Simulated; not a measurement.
Two states of LuNiO2

```yaml
crystal:
  lattice:
    - [1.43932, 2.51707, -0.01505]
    - [-1.51383, 2.56008, 0.01178]
    - [-0.01980, -1.69553, 5.09799]
  atoms:
    - { symbol: Lu, position: [0.50359, 0.54915, 0.53600] }
    - { symbol: Ni, position: [0.03336, 0.97901, 0.00548] }
    - { symbol: O, position: [0.27523, 0.31157, 0.79409] }
    - { symbol: O, position: [0.74498, 0.72698, 0.18653] }
```

The numbers come from plane-wave PAW DFT: r2SCAN, 500 eV, 7×7×4 (shifted by 0.5, 0.5, 0.5 steps) k points, fermi-dirac occupations (width 0.1 eV). Nothing was relaxed.

State A: Ni2 up (collinear spin). State B: no moments (no spin polarisation).

**Question.** Compare the two self-consistent states.

**Answer.** State A is lower by 251.0 meV an atom at zero smearing; in free energy at this smearing B lies +235.6 meV an atom from A.

| state | free energy (meV/atom) | largest moment in a small sphere (μB) | net moment (μB/cell) | gap on mesh (eV) | pressure (GPa) | largest force (eV/Å) |
| --- | --- | --- | --- | --- | --- | --- |
| A | 0.0 | 1.47 | 1.48 | metal | 44.2 | 4.09 |
| B | 235.6 | 0.00 | 0.00 | metal | 43.3 | 3.75 |

Origin: a cell with some sites substituted, so it need not be a known compound. Caveats: semilocal functionals often miss the gap of such magnets; the k mesh is coarse if the cell is a metal; atoms or cell far from equilibrium; odd electron count without spin polarisation, so a magnetic state may lie lower.

Cost: of two timed runs behind this (inputs of 4 atoms), the shorter took 50 s of wall time and the longer 80 s, on one thread (processor not recorded). The program was a development build.
